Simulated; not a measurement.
The numbers come from plane-wave PAW DFT: r2SCAN, no spin polarisation, 500 eV, 2×4×2 (shifted by 0, 0.5, 0.5 steps) k points, gaussian occupations (width 0.2197 eV). Nothing was relaxed.

Computed maps in the lattice plane spanned by a (left to right, 8.31 Å, 25 points from zero) and c (bottom to top, 9.45 Å, 26 points from zero), 90° apart, at height 0.762 along b. The fields are smooth PAW ones with compensation charges, not the true ones near nuclei.

Valence density. Digits on a logarithmic scale: 0 up to 0.03 e/Å³, each further digit a factor of 1.6, 9 from 1.3 e/Å³ up:
```
3345799865322111125899984
3457999996432211236999996
3468999997432221225999995
3458999996432222224799974
2357999985432222223456542
2345678764322222334443322
2233455543322223455554322
2223334444322234578875432
2222234688642245799997532
2222237999963346999999643
2111248999974346999999643
2111247999974345899998542
2111235899853334679876432
4321223455432233455554444
7532222222222223334444678
9853222222222222223335899
9973222222222222222237999
9973222222344322222237999
9853111224677642211235899
7532111236999974211123578
4321111248999985222222334
1111111258999985222222222
1112222247999974222222111
1222222234688753222222211
2223344433344322122334322
2234566544322211123578753
```

ELF. Ten even steps from '0' (0.04) to '9' (0.87):
```
0333344433333344102899981
0333555543344554105998993
0334578653345555104999992
0434567543344555300699960
2433455543344555420023200
3443334334444444443210001
3444444322123443333444333
4444431000001333334433444
4554200578500233355553344
4553006999950133457754334
4542018989970133457754334
3332008999960143355554333
0011003899820243334433310
1000100133100455433332001
8500110000003566554310389
9950033211113466665203999
6980034421000024654007960
6980024300011000343008960
9950023001699830022005999
9610131017999982013100589
1000331039921894013310012
0013441039921894013431000
2355552017999982013432111
3555554101799830022100001
2454444320011000110000000
0443333333100002200278720
```

Question: The cell is SrCaHg. Which atoms lie within 0.2 Å of this plane, and where (fractions of a and c)?

Answer: Hg at (0.23, 0.87), Hg at (0.74, 0.59), Sr at (0.46, 0.17), Sr at (0.96, 0.33), Ca at (0.34, 0.57), Ca at (0.84, 0.91). The whole cell:
```xyz
12
Lattice="8.3077 -0.0050 0.0007 -0.0031 5.0469 -0.0258 0.0008 -0.0485 9.4536" Properties=species:S:1:pos:R:3 pbc="T T T"
Hg    2.1729    1.3563    3.6708
Hg    1.9043    3.8034    8.2327
Hg    6.4896    1.1558    0.9708
Hg    6.1292    3.7620    5.5965
Sr    0.2579    1.1119    6.4050
Sr    3.8486    3.7607    1.6031
Sr    4.5318    1.4477    7.7334
Sr    7.9729    3.7419    3.0708
Ca    1.2652    1.2694    0.4437
Ca    2.7970    3.7074    5.3500
Ca    5.3452    1.2090    3.9467
Ca    6.9665    3.7824    8.6107
```

Origin: a known structure type with other elements, at an estimated volume, so it need not be a known compound. Caveats: many states at the Fermi level without spin polarisation, so a magnetic state may lie lower; the k mesh is coarse if the cell is a metal; wide smearing.

Cost: the run behind this (12 atoms in its input) took 2.5 min of wall time on one thread (processor not recorded). The program was a development build.
